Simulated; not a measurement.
Computed with an electronic-structure code, DFT PBE, scalar-relativistic, plane waves, PAW. All cells share a 420 eV cutoff and Γ-centred k meshes spaced at most about 0.3 Å⁻¹ (about 0.25 or finer for metals, 2π included). Spin is collinear in cells that carry moments; the others ran without spin or lost their moments.

These are static total energies at zero pressure.

Compare these two cells of Sc₃B₂Sb, each relaxed at this level.

1. (parallel moments up to 0.2 μB)

```xyz
6
Lattice="6.7826 0.0000 0.0000 -3.3913 5.8739 0.0000 0.0000 0.0000 3.1760" Properties=species:S:1:pos:R:3 pbc="T T T"
Sc    1.5339    3.0303    0.0000
Sc    0.0000    5.6871    0.0000
Sc   -1.5339    3.0303    0.0000
B     3.3913    1.9580    0.0000
B     3.3913    1.9580    1.5880
Sb    0.0000    0.0000    0.0000
```

2. (no moments)

```xyz
6
Lattice="6.3695 0.0000 0.0000 -3.1848 5.5162 0.0000 0.0000 0.0000 3.1868" Properties=species:S:1:pos:R:3 pbc="T T T"
Sc    3.1848    0.0000    1.5934
Sc    1.5924    2.7581    1.5934
Sc   -1.5924    2.7581    1.5934
B     0.0000    3.6774    0.0000
B     3.1848    1.8387    0.0000
Sb    0.0000    0.0000    0.0000
```

Task: Which is lower in energy, and by how much?

Result: Cell 2 is lower, by 117 meV/atom. Cell 1 has space group P-6m2 (No. 187), 21.1 Å³/atom and no gap on its mesh; cell 2 has space group P6/mmm (No. 191), 18.7 Å³/atom and no gap. Counting B or Sb atoms around Sc (for each partner element, those within 1.25 times its shortest distance or 1.15 times the sum of covalent radii, where it is the nearest in units of that sum or under 1.3; a plus sign parts groups by distance over the sum of covalent radii), cell 1 has Sc 1+4 and cell 2 has Sc 4+4. Cell 1 holds B–B chains (shortest 1.59 Å); in cell 2 the shortest B–B distance is 3.19 Å. Their magnetic states differ too. The denser one is the lower, and pressure would at first widen the difference. Both come from invented guesses. The lowest form computed isn't among them: it has space group P4/mmm (No. 123), 16.6 Å³/atom and lies 61 meV/atom below the best shown.

These runs have no spin–orbit coupling, which can matter for Sb. The magnetic state reached may not be the lowest. Cells relaxed within their symmetry can be saddle points. Some structure types and database cells were kept out of the candidates from the start, so a known form may be missing.
